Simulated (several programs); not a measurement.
# What each method gives for BaFBr (PbFCl type)

BaFBr, PbFCl type, relaxed with r2SCAN in the unnamed code, was computed with several methods. It is tetragonal, P4/nmm (No. 129); conventional cell a = 4.523 Å, c = 7.479 Å, 25.50 Å³ an atom. F is surrounded by 4 Ba at 2.67 Å and 4 Br at 3.46 Å; Ba is surrounded by 4 F at 2.67 Å and 5 Br at 3.41–3.44 Å; Br is surrounded by 5 Ba at 3.41–3.44 Å and 4 F at 3.46 Å. The calculation is spin-unpolarised, and the structure need not be a phase that has been made.

```cif
data_structure
_symmetry_space_group_name_H-M 'P 1'
_symmetry_Int_Tables_number 1
_cell_length_a 4.5230
_cell_length_b 4.5230
_cell_length_c 7.4791
_cell_angle_alpha 90.000
_cell_angle_beta 90.000
_cell_angle_gamma 90.000
_cell_volume 153.00
loop_
_atom_site_label
_atom_site_type_symbol
_atom_site_fract_x
_atom_site_fract_y
_atom_site_fract_z
_atom_site_occupancy
F1 F 0.50000 0.50000 0.00000 1
F2 F 0.00000 0.00000 0.00000 1
Ba1 Ba 0.50000 0.00000 0.80971 1
Ba2 Ba 0.00000 0.50000 0.19029 1
Br1 Br 0.50000 0.00000 0.34930 1
Br2 Br 0.00000 0.50000 0.65070 1
```

Gaps and times are for a single point on this cell; volume and bulk modulus come from each method's own relaxation or energy curve at fixed shape, which is too stiff where a cell has free coordinates or axes. Times are rough, from shared hosts (Arm Neoverse V1; Arm Neoverse V2). A double dagger marks a value from a curve with shape and coordinates held. PM6 (MOPAC), PM7 (MOPAC), GFN2-xTB (tblite) treat a cluster of cells at its zone centre, which samples few k points: where these miss a band edge, the gap comes out too large for that reason alone. Gaps from k meshes are read at a limited set of points (mesh, symmetry points, PBE's band edges), so each method's own least gap may be somewhat smaller. xTB and the PM methods were fitted mostly to molecules, and can miss a solid's gap by electronvolts. Minimal bases can be far off for gaps. PBE/DZVP lies far from plane-wave PBE here, an effect of basis or sampling. Times of the plane-wave ladder aren't listed, since it ran on unlike processors and cards. GLLB-SC's gap includes the derivative discontinuity. d marks a direct gap, i an indirect one (no mark: not told apart), a dash a value that wasn't computed or didn't pass its checks.

```tsv
method	kind	gap (eV)	own volume (Å³/atom)	bulk modulus (GPa)	atoms computed	processor time
PBEsol	semilocal	–	24.45	–	6	–
light PBE (260 eV and a coarse mesh)	light plane-wave	4.88 d	–	–	6	1.4 s
PM7 (MOPAC)	semi-empirical	3.60	–	–	cluster	–
GFN2-xTB (tblite)	tight binding	3.47	–	–	cluster	–
PM6 (MOPAC)	semi-empirical	2.68	–	–	cluster	–
PBE	semilocal	4.89 d	26.10	40‡	6	–
LDA	semilocal	4.65 d	23.37	–	6	–
PBE/SZV (CP2K)	small basis	3.98 d	–	–	6	–
r2SCAN	semilocal	5.40 d	25.50	46‡	6	–
PBE/DZVP (CP2K)	small basis	5.43 d	26.74‡	40‡	6	–
GLLB-SC (GPAW)	model potential	8.39	–	–	6	–
PBE+SOC	semilocal	4.71 d	–	–	6	–
HSE06	hybrid	6.09 d	–	–	6	–
PBE0	hybrid	6.81 d	–	–	6	–
DDH-PBE0	hybrid	7.26 d	–	–	6	–
r2SCAN0	hybrid	7.11 d	–	–	6	–
```

Against HSE06 (6.09 eV) and with closed or daggered gaps left aside, the nearest gap at the points sampled is that of PBE/DZVP (CP2K) (-0.66 eV) and the farthest that of PM6 (MOPAC) (-3.41 eV). HSE06 is only a yardstick of convenience: for gaps this wide it usually falls short of measured ones, so a larger value can be the better one.

Volumes against r2SCAN's: PBEsol -4.1 %, PBE +2.4 %, LDA -8.4 %.

Runs without a result: GFN1-xTB (tblite) (single point).

Only the rows marked +SOC include spin-orbit coupling.
